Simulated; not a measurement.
CoP:

```
Co P
1.0
     0.00000    2.31079    2.31079
     2.31079    0.00000    2.31079
     2.31079    2.31079    0.00000
Co P
1 1
Cartesian
  2.3108 2.3108 2.3108
  0.0000 0.0000 0.0000
```

The cell was built by a generator and needn't be a form met in nature.

Base run:

```yaml
Program: an electronic-structure code
Functional: r2SCAN
Potentials_or_basis: built-in PAW
Cutoff: "500 eV (not typed: the program's choice for these potentials)"
k_mesh: 10 × 10 × 10
Occupations: fermi-dirac, width 0.05 eV
Spin: collinear spin, ferromagnetic start
Starting_moments: "[2.0, 0.0] μB"
Hubbard_terms: Co d U = 8 eV
```

Its results: band gap on the k mesh none (metal or under the smearing width); pressure 44.2 GPa; net moment 2.10 μB per cell; site moments Co +2.35; P -0.22 μB.

The run is repeated on the same cell with these changes: hubbard terms from Co d U = 8 eV to Co d U = 1 eV. What comes out?

Band gap on the k mesh none (metal or under the smearing width); pressure -0.9 GPa; net moment 0.18 μB per cell; site moments Co +0.20; P -0.02 μB.

Caveats: the magnetic or orbital state may not be the lowest; the PAW data sets come from PBE, with cores solved anew for the run's functional, which leaves a small shift of forces and pressure; the U is typed as a test and isn't derived for this compound; the density of states is complete only up to the lowest level of the last band computed; the pressure on the cell as given is tens of GPa (some runs); a cell with one magnetic atom can't hold antiferromagnetic order, which such compounds often take (some runs); the starting moments weren't kept (some runs).

Of two timed runs behind this (inputs of 2 atoms), the shorter needed 1.7 min of wall time and the longer 2.5 min, on 2 threads of Arm Neoverse V1. Launch command: `dft run input.yaml --threads 2 --pin off --max-ram 5632MiB --backend cpu --events-out ev --progress --plain --runs-dir out`. The hosts were shared, and the program was a development build.
